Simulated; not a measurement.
Level of theory: DFT PBE, scalar-relativistic, plane waves, PAW. All cells share a 420 eV cutoff and Γ-centred k meshes spaced at most about 0.3 Å⁻¹ (about 0.25 or finer for metals, 2π included). No spin polarisation.

These are static total energies at zero pressure.

Compare these two cells of Ga4SeS, each relaxed at this level.

A.

```xyz
6
Lattice="5.4262 0.0000 0.0000 0.0000 5.4262 0.0000 0.0000 0.0000 15.1925" Properties=species:S:1:pos:R:3 pbc="T T T"
Ga    2.7131    2.7131   12.9239
Ga    2.7131    2.7131    2.2686
Ga    2.7131    0.0000    7.5962
Ga    0.0000    2.7131    7.5962
Se    2.7131    2.7131    7.5962
S     2.7131    2.7131    0.0000
```

B.

```xyz
6
Lattice="0.0000 4.6518 4.6518 4.6518 0.0000 4.6518 4.6518 4.6518 0.0000" Properties=species:S:1:pos:R:3 pbc="T T T"
Ga    0.9449    3.7069    3.7069
Ga    3.7069    0.9449    3.7069
Ga    3.7069    3.7069    0.9449
Ga    0.9449    0.9449    0.9449
Se    6.9777    6.9777    6.9777
S     2.3259    2.3259    2.3259
```

Problem. Which is lower in energy, and by how much?

Solution. B is lower, by 135 meV/atom. A has space group P4/mmm (No. 123), 74.6 Å³/atom and no gap on its mesh; B has space group F-43m (No. 216), 33.6 Å³/atom and a gap of 0.74 eV. Counting S or Se atoms around Ga (for each partner element, those within 1.25 times its shortest distance or 1.15 times the sum of covalent radii, where it is the nearest in units of that sum or under 1.3; a slash parts the counts of unlike sites), A has Ga 1/2 and B has Ga 1. Even the lower one lies +0.22 eV/atom against the reference forms of the elements (uncorrected), so neither is stable at this level. In A, Ga on a site of symmetry 4mm is surrounded by 1 S at 2.27 Å; around Se lie 4 Ga at 2.71 Å; S has 2 Ga at 2.27 Å; 1 more site not described. In B, Ga is surrounded by 1 S at 2.39 Å, 3 Ga at 2.67 Å and 3 Se at 3.81 Å; Se has 12 Ga at 3.81 Å (long contacts); around S lie 4 Ga at 2.39 Å. Both come from invented guesses. The lowest form computed isn't among them: it has space group P4/mmm (No. 123), 25.1 Å³/atom and lies 215 meV/atom below the best shown.

No dispersion correction is applied, so the spacing and binding between layers, chains or molecules are poorly described (P4/mmm), and this can change margins and order among such cells. Kohn–Sham gaps at this level usually fall short of measured ones. Cells relaxed within their symmetry can be saddle points. Some candidate types were left out of the draw beforehand, so a known form may be missing.
